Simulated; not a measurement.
Input

```yaml
crystal:
  lattice:
    - [0.0, 2.707512501, 2.707512501]
    - [2.707512501, 0.0, 2.707512501]
    - [2.707512501, 2.707512501, 0.0]
  atoms:
    - { symbol: Ti, position: [0.125, 0.125, 0.125] }
    - { symbol: Ti, position: [0.875, 0.875, 0.875] }
hamiltonian:
  xc: r2scan
  pseudopotentials:
    kind: paw
    paw:
      Ti: "pseudopotentials/Ti.paw"
basis:
  ecutwfc: 500
  fft_grid_basis: typed
kpoints:
  mp_grid: { grid: [11, 11, 11], shift: [0, 0, 0] }
magnetization:
  spin_polarized: false
scf:
  occupations: { method: fermi_dirac, width: 0.1 }
  lower_state_search: "off"
output:
  stress: true
  write_density: true
  write_potential: true
  elf: true
  volumetric_format: npy
```

Terminal output

```
Engine: dft, x86_64-unknown-linux-gnu
Pseudopotentials: kind: paw
Pseudopotential: Ti, paw, valence charge 12, recommended cutoff 500 eV (meta_gga) 
Functional definition: r2SCAN
  parameter k0 = 0.174
  parameter k1 = 0.065
  parameter a1 = 4.9479
  exchange = r2scan_x(k0 = k0, k1 = k1, a1 = a1)
  correlation = r2scan_c
Crystal: 2 atoms, lattice volume = 39.696 Å³
Basis set: ecut = 500 eV, 965 PW (Γ), exchange–correlation on 120×120×120 points (64 copies of the dense FFT grid, shifted against one another)
Bands: 16, of which v1, the nominal top of the filled ones, is band 12 counted from 1 (11 counted from 0)
Symmetry: 48 space group operations
Space group: Fd-3m (ITA 227), of the structure as read, at distance tolerance 3.4e-5 Å
k-points: 56 of 1331
Non-local potential: Ti, projectors of the file, l = 0: 3, l = 1: 2, l = 2: 3, l = 3: 1
PAW form: soft (Blöchl's): semilocal exchange-correlation on the pseudo side does not see the compensation charge
PAW frozen core: Ti, regenerated for the run's functional (the file was generated under x = pbe(κ = 0.804, μ = 0.2195149727645171), c = pbe(β = 0.06672455060314922))
PAW one-centre angular grid: Ti, 590 points (default); XC on 160 Gauss nodes
Initial density: superposition of atomic densities (neutral atoms: chi_scale 0, normalization atom), corrected by the library's trained network
Initial wavefunctions: pseudopotential atomic-orbital guess
Functional: x = r2scan, c = r2scan; τ floored in thin density (d = 2e-4 eV/Å³)
SCF iter   1: F=-5003.569499 eV  HF=-5003.503005 eV  |F-HF|=6.65e-2  |Δ(HF+E_count)|=         —  Δρ=1.89e-2  dr2=1.12e-1  dr2_τ=3.45e-2  ethr=1.77e-3  ⟨swp⟩=4.1  Hψ=3916  notcnv=0
SCF iter   2: F=-5003.647400 eV  HF=-5003.634910 eV  |F-HF|=1.25e-2  |Δ(HF+E_count)|=   1.32e-1  Δρ=7.53e-3  dr2=9.74e-3  dr2_τ=1.59e-3  ethr=4.66e-4  ⟨swp⟩=2.8  Hψ=2327  notcnv=0
SCF iter   3: F=-5003.649817 eV  HF=-5003.645840 eV  |F-HF|=3.98e-3  |Δ(HF+E_count)|=   1.09e-2  Δρ=4.65e-3  dr2=4.41e-3  dr2_τ=3.23e-4  ethr=4.06e-5  ⟨swp⟩=2.1  Hψ=1306  notcnv=0
SCF iter   4: F=-5003.651239 eV  HF=-5003.651200 eV  |F-HF|=3.87e-5  |Δ(HF+E_count)|=   5.36e-3  Δρ=6.04e-4  dr2=1.62e-4  dr2_τ=2.47e-6  ethr=1.84e-5  ⟨swp⟩=2.0  Hψ=1719  notcnv=0
SCF iter   5: F=-5003.651255 eV  HF=-5003.651258 eV  |F-HF|=2.85e-6  |Δ(HF+E_count)|=   5.78e-5  Δρ=2.05e-4  dr2=2.71e-5  dr2_τ=6.50e-7  ethr=6.77e-7  ⟨swp⟩=2.4  Hψ=1610  notcnv=0
SCF iter   6: F=-5003.651276 eV  HF=-5003.651271 eV  |F-HF|=4.22e-6  |Δ(HF+E_count)|=   1.31e-5  Δρ=9.01e-5  dr2=1.78e-6  dr2_τ=7.42e-8  ethr=1.13e-7  ⟨swp⟩=2.0  Hψ=1154  notcnv=0
SCF iter   7: F=-5003.651278 eV  HF=-5003.651277 eV  |F-HF|=3.81e-7  |Δ(HF+E_count)|=   5.80e-6  Δρ=2.86e-5  dr2=2.55e-7  dr2_τ=4.23e-9  ethr=7.41e-9  ⟨swp⟩=2.0  Hψ=1537  notcnv=0
SCF iter   8: F=-5003.651278 eV  HF=-5003.651278 eV  |F-HF|=1.07e-8  |Δ(HF+E_count)|=   5.93e-7  Δρ=4.43e-6  dr2=7.31e-9  dr2_τ=4.53e-10  ethr=4.17e-10  ⟨swp⟩=9.0  Hψ=5920  notcnv=0
SCF 1 converged in 8 iterations: F = -5003.651278 eV  dr2 = 7.31e-9
SCF converged after 8 iterations
Free energy (F): -5003.651278 eV
Harris-Foulkes:  -5003.651278 eV  (|F-HF|=1.07e-8)
Internal energy: -5003.475389 eV  (E = F + TS)
E sigma→0 (E₀):  -5003.563333 eV
Entropy (-TS):   -0.175889 eV (-87.944 meV/atom)
Fermi energy:    11.196393 eV
--- Per-component energies (eV) ---
  E_band       = -387.469777
  E_kinetic    = 554.726502
  E_local      = -2082.004225  (includes V_loc(G=0)·N_el)
  E_nonlocal   = 26.178670
  E_hartree    = 865.598460
  E_xc         = -184.379415
  E_vxc        = -264.732664  (∫ρ·V_xc dr)
  E_paw        = -2120.348520  (= ΣΔE_a)
  E_vpaw       = -371.867790  (= ΣTr[D̂ρ^β])
  E_aug_tail   = 0.000191  (compensation charges beyond the density's cutoff)
  E_vtau       = 19.029108  (kinetic-family band-sum trace: ∫τ·v_τ [+ j·A + Jᵃ·Aᵃ] dr)
  E_ewald      = -2062.740138
  E_core_change = -0.506914  (= ΣΔE_core)
  E_smearing   = -0.175889  (= −TS)
  E_closure    = 0.000000  (closes the sum)
  Σ components = -5003.651278   (vs F -5003.651278, Δ=0.00e0)
--- Stress (GPa, compression-positive) ---
        2.776755       0.000000      -0.000000
       -0.000000       2.776755       0.000000
        0.000000       0.000000       2.776755
  P = ⅓ Tr σ = 2.7768 GPa (27.768 kbar)
--- Band table (eV; the first three rows and the last of 56) ---
  k-point 0: bands = ["-47.9763", "-47.1650", "-23.4435", "-23.4435", "-23.4435", "-22.4039", "-22.4039", "-22.4039", "5.7168", "10.1926", "10.1926", "11.0214", "11.0214", "11.0214", "13.1662", "13.1662"]
  k-point 1: bands = ["-47.9644", "-47.1776", "-23.4558", "-23.4558", "-23.4458", "-22.4036", "-22.3911", "-22.3911", "5.8757", "10.1119", "10.1119", "11.0268", "11.1638", "11.1638", "12.9744", "13.1415"]
  k-point 2: bands = ["-47.9303", "-47.2136", "-23.4875", "-23.4875", "-23.4528", "-22.4016", "-22.3580", "-22.3580", "6.3352", "10.0030", "10.0030", "11.0697", "11.3908", "11.3908", "12.4378", "13.1394"]
  k-point 55: bands = ["-47.6141", "-47.5387", "-23.7450", "-23.7099", "-23.0042", "-22.8473", "-22.1368", "-22.1098", "8.7144", "8.8941", "11.1431", "11.4226", "11.8582", "12.1214", "12.2771", "12.3152"]
```

Launched by

```sh
dft run input.yaml --threads 1 --pin off --max-ram 3584MiB --backend cpu --events-out ev --progress --plain --runs-dir out
```

On 1 thread of Intel(R) Xeon(R) Platinum 8259CL CPU @ 2.50GHz (Skylake/Cascade Lake) (shared host) this took about 9.9 s of wall time and 9.9 s of CPU time.
